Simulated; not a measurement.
Theory: DFT PBE, scalar-relativistic, plane waves, PAW. All cells share a 420 eV cutoff and Γ-centred k meshes spaced at most about 0.3 Å⁻¹ (about 0.25 or finer for metals, 2π included). No spin polarisation.

Temperature and zero-point effects are left out.

Question: Order these relaxed structures of Be3CdS2 by energy, lowest first, with the energy over the lowest of them.
A.

```
CELL_PARAMETERS angstrom
5.22497 0.00000 0.00000
0.00000 5.22497 0.00000
0.00000 0.00000 3.91966
ATOMIC_POSITIONS crystal
Be 0.00000 0.00000 0.00000
Be 0.00000 0.50000 0.50000
Be 0.50000 0.00000 0.50000
Cd 0.50000 0.50000 0.00000
S 0.00000 0.50000 0.00000
S 0.50000 0.00000 0.00000
```

B.

```
CELL_PARAMETERS angstrom
2.77620 -5.37539 0.00000
2.77620 5.37539 0.00000
0.00000 0.00000 3.21644
ATOMIC_POSITIONS crystal
Be 0.18006 0.81994 0.50000
Be 0.81994 0.18006 0.50000
Be 0.50000 0.50000 0.00000
Cd 0.00000 0.00000 0.00000
S 0.63501 0.36499 0.50000
S 0.36499 0.63501 0.50000
```

C.

```
CELL_PARAMETERS angstrom
2.03667 1.17587 6.37485
-2.03667 1.17587 6.37485
0.00000 -2.35175 6.37485
ATOMIC_POSITIONS crystal
Be 0.00000 0.50000 0.00000
Be 0.50000 0.00000 0.00000
Be 0.00000 0.00000 0.50000
Cd 0.00000 0.00000 0.00000
S 0.58410 0.58410 0.58410
S 0.41590 0.41590 0.41590
```

D.

```
CELL_PARAMETERS angstrom
5.22551 0.00000 0.00000
0.00000 10.74931 0.00000
0.00000 0.00000 3.44328
ATOMIC_POSITIONS crystal
Be 0.17269 0.32400 0.76002
Be 0.82731 0.67600 0.76002
Be 0.50000 0.00000 0.97876
Be 0.00000 0.50000 0.02124
Be 0.67269 0.17600 0.23998
Be 0.32731 0.82400 0.23998
Cd 0.00000 0.00000 0.19720
Cd 0.50000 0.50000 0.80280
S 0.44599 0.18158 0.74218
S 0.05401 0.68158 0.25782
S 0.94599 0.31842 0.25782
S 0.55401 0.81842 0.74218
```

Answer: D (0 meV/atom), B (360 meV/atom), C (392 meV/atom), A (878 meV/atom). Forms: D P2_12_12; B Cmmm; C R-3m; A P4/mmm. Counting S atoms around Be and Cd (those within 1.25 times the shortest such distance or 1.15 times the sum of covalent radii; a plus sign parts nearer from farther groups; the shortest distance is added where it is long for a bond; a slash parts the counts of unlike sites): D has Be 2/3, Cd 10 from 3.4 Å; B has Be 1/4, Cd 8+4 from 3.5 Å; C has Be 4 from 2.6 Å, Cd 6; A has Be 2/4 from 2.6 Å, Cd 4. Origin: A, B and C, invented; D, invented, then shaken at random and relaxed again.

Cells relaxed within their symmetry can be saddle points. Some types were kept out of the candidates beforehand, so the set may lack a known form.
